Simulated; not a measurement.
Single point with PBE, no spin polarisation. Cutoff 420 eV, PAW datasets, 8×8×8 Γ-centred k mesh, fermi-dirac filling (width 0.1 eV).

Computed maps in the lattice plane spanned by a (left to right, 5.04 Å, 15 points from zero) and b (bottom to top, 5.04 Å, 15 points from zero), 120° apart, at height 0.000 along c. The fields are smooth PAW ones with compensation charges, not the true ones near nuclei.

Valence density. Digits on a logarithmic scale: 0 up to 0.03 e/Å³, each further digit a factor of 1.6, 9 from 1.3 e/Å³ up:
```
998644555446899
986556776556899
765579997556788
545799997545666
446999996444554
457999975445554
557999755567765
556776555799975
445554457999975
445544469999964
566654579999754
788765579997556
999865567765568
999864455544689
999754455445799
```

ELF. Ten even steps from '0' (0.00) to '9' (0.99):
```
178312222213871
884111111114887
731113431113788
211149941112343
121399931211111
221499412221112
321343123211112
321111232134312
221112221499412
111111213999312
234321114994111
788731113431113
878841111111148
117831222221387
018721233212781
```

Problem. The cell is LaCo5. Which atoms lie within 0.2 Å of this plane, and where (fractions of a and b)?

Solution. Co at (0.33, 0.67), Co at (0.67, 0.33), La at (0.00, 0.00). The whole cell:
```xyz
6
Lattice="5.0449 0.0000 0.0000 -2.5224 4.3690 0.0000 0.0000 0.0000 4.1337" Properties=species:S:1:pos:R:3 pbc="T T T"
Co   -0.0003    2.9128    0.0000
Co    2.5222    1.4562    0.0000
La    0.0000    0.0000    0.0000
Co    2.5224    0.0000    2.0668
Co    1.2612    2.1845    2.0668
Co   -1.2612    2.1845    2.0668
```

Origin: a known structure type with other elements, at an estimated volume, so it need not be a known compound. Caveats: no spin polarisation, so a magnetic state may lie lower; f levels without a U or exact exchange are poorly placed.

Timing: the run behind this (6 atoms in its input) needed 55 s of wall time on one thread (processor not recorded). The program was a development build.
